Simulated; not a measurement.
# Is this Sn3GeO8 structure a true minimum?

It was reached by relaxing an invented guess, and it needn't be the stable form of this composition.

Theory: DFT PBE, scalar-relativistic, plane waves, PAW. Plane waves to 420 eV, a k mesh through Γ of 6×6×6 on the computed 12-atom cell and Gaussian smearing (0.02 eV); no spin polarisation.

The cell below (12 atoms, space group P2 (No. 3)) is relaxed within its symmetry.

```
CELL_PARAMETERS angstrom
4.69337 0.00000 0.00002
0.00000 5.72000 0.00000
-0.11570 0.00000 5.18855
ATOMIC_POSITIONS crystal
Sn 0.00000 0.17487 0.50000
Sn 0.50000 0.65802 0.50000
Sn 0.00000 0.83456 0.00000
Ge 0.50000 0.33968 0.00000
O 0.72275 0.38852 0.69339
O 0.24851 0.11933 0.83843
O 0.75149 0.11933 0.16157
O 0.27725 0.38852 0.30661
O 0.72634 0.59582 0.16701
O 0.22397 0.89277 0.33522
O 0.77603 0.89277 0.66478
O 0.27366 0.59582 0.83299
```

For the test it was strained at random (σ = 1.5 % a component), the atoms were moved at random (σ = 0.10 Å), and all was relaxed again on a coarse 4×4×2 mesh (in the run’s order of axes) with 0.10 eV smearing, with no symmetry imposed.

Question: Does it come back?

Answer: It returns, within 1 meV/atom of the unmoved cell on that mesh and with the same symmetry when read at 0.1 Å. So it is stable against the distortions that fit this cell and that this random move excites. Modes that don't fit the cell aren't tested.

Wall-clock times with 12 atoms in the input, where recorded: PBE single point, 3.6 s; PBE cell relaxation (2 runs), 34 to 58 s each. They ran on 4 threads of Arm Neoverse V2. Launch command: `dft run input.yaml --threads 4 --pin off --max-ram 8192MiB --backend cpu --events-out ev --progress --plain --runs-dir out`. The times give a sense of scale, and aren't a controlled comparison. The hosts were shared, so the times are rough. The program was a development build.
